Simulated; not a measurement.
AlCl:

```xyz
2
Lattice="0.0000 2.8486 2.8486 2.8486 0.0000 2.8486 2.8486 2.8486 0.0000" Properties=species:S:1:pos:R:3 pbc="T T T"
Al    2.8486    2.8486    2.8486
Cl    0.0000    0.0000    0.0000
```

The cell was built by a generator and needn't be a form met in nature.

```yaml
Program: an electronic-structure code
Task: relaxation of cell and atoms
Functional: PBE0
Potentials_or_basis: built-in PAW
Cutoff: "420 eV (not typed: the program's choice for these potentials)"
k_mesh: 4 × 4 × 4
Occupations: fermi-dirac, width 0.05 eV
Spin: no spin polarisation
```

At the start: volume 23.12 Å³/atom.

Where does the relaxation end?

It ends after 6 steps and the volume is 28.79 Å³/atom (+24.6 %); space group Fm-3m (No. 225, to 0.05 Å).

The path:
| step | energy change (eV) | largest force (eV/Å) | volume (Å³) |
| --- | --- | --- | --- |
| 1 | 0.0000 | 0.0000 | 46.23 |
| 2 | -0.1757 | 0.0000 | 51.88 |
| 3 | -0.2173 | 0.0000 | 59.53 |
| 4 | -0.2216 | 0.0000 | 57.87 |
| 5 | -0.2217 | 0.0000 | 57.58 |
| 6 | -0.2226 | 0.0000 | 57.58 |

Final structure:
```
Al Cl
1.0
     0.00000    3.06495    3.06495
     3.06495    0.00000    3.06495
     3.06495    3.06495    0.00000
Al Cl
1 1
Direct
  0.50000 0.50000 0.50000
  0.00000 0.00000 0.00000
```

Caveat: the k mesh is coarse (spacing up to 0.48 Å⁻¹), so the values aren't converged, least of all with exact exchange; the volume moved by over 15 %; the plane-wave basis is chosen anew once the cell has moved, so the energies of steps on either side of that aren't comparable; the PAW data sets come from PBE, with cores solved anew for the run's functional, which leaves a small shift of forces and pressure.

The PBE0 cell relaxation behind this (2 atoms in its input) took 50 s of wall time on one NVIDIA H100 GPU, with 2 threads of AMD EPYC 7R13 (Zen 3). The host was shared, so the time is rough. The program was a development build.
